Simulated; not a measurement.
## Two states of TiAg₃

```
Ag Ti
1.0
     4.19532    0.02084   -0.04607
     0.02084    4.24830   -0.00419
    -0.04607   -0.00419    4.22657
Ag Ti
3 1
Direct
  0.99660 0.49306 0.55572
  0.48931 0.99205 0.47288
  0.48773 0.51125 0.98239
  0.00841 0.99765 0.01491
```

The numbers come from plane-wave PAW DFT: PBEsol, with U_eff = 6.13 eV on Ti d (all-electron-ortho-atomic projectors), 420 eV, 4×4×4 (shifted by 0, 0, 0.5 steps) k points, fermi-dirac occupations (width 0.1 eV). Nothing was relaxed.

State A: no moments (no spin polarisation). State B: Ti4 up (collinear spin).

Problem. Compare the two self-consistent states.

Solution. State B is lower by 329.2 meV an atom at zero smearing; in free energy at this smearing B lies -330.3 meV an atom from A.

```json
{"state": "A", "free energy (meV/atom)": "330.3", "largest moment in a small sphere (μB)": "0.00", "net moment (μB/cell)": "0.00", "gap on mesh (eV)": "metal", "pressure (GPa)": "-1.1", "largest force (eV/Å)": "0.91"}
{"state": "B", "free energy (meV/atom)": "0.0", "largest moment in a small sphere (μB)": "1.59", "net moment (μB/cell)": "2.00", "gap on mesh (eV)": "metal", "pressure (GPa)": "0.4", "largest force (eV/Å)": "1.01"}
```

Origin: a cell with some sites substituted, so it need not be a known compound. Caveats: the k mesh is coarse if the cell is a metal.

Of two timed runs behind this (inputs of 4 atoms), the shorter took 44 s of wall time and the longer 82 s, on one thread (processor not recorded). The program was a development build.
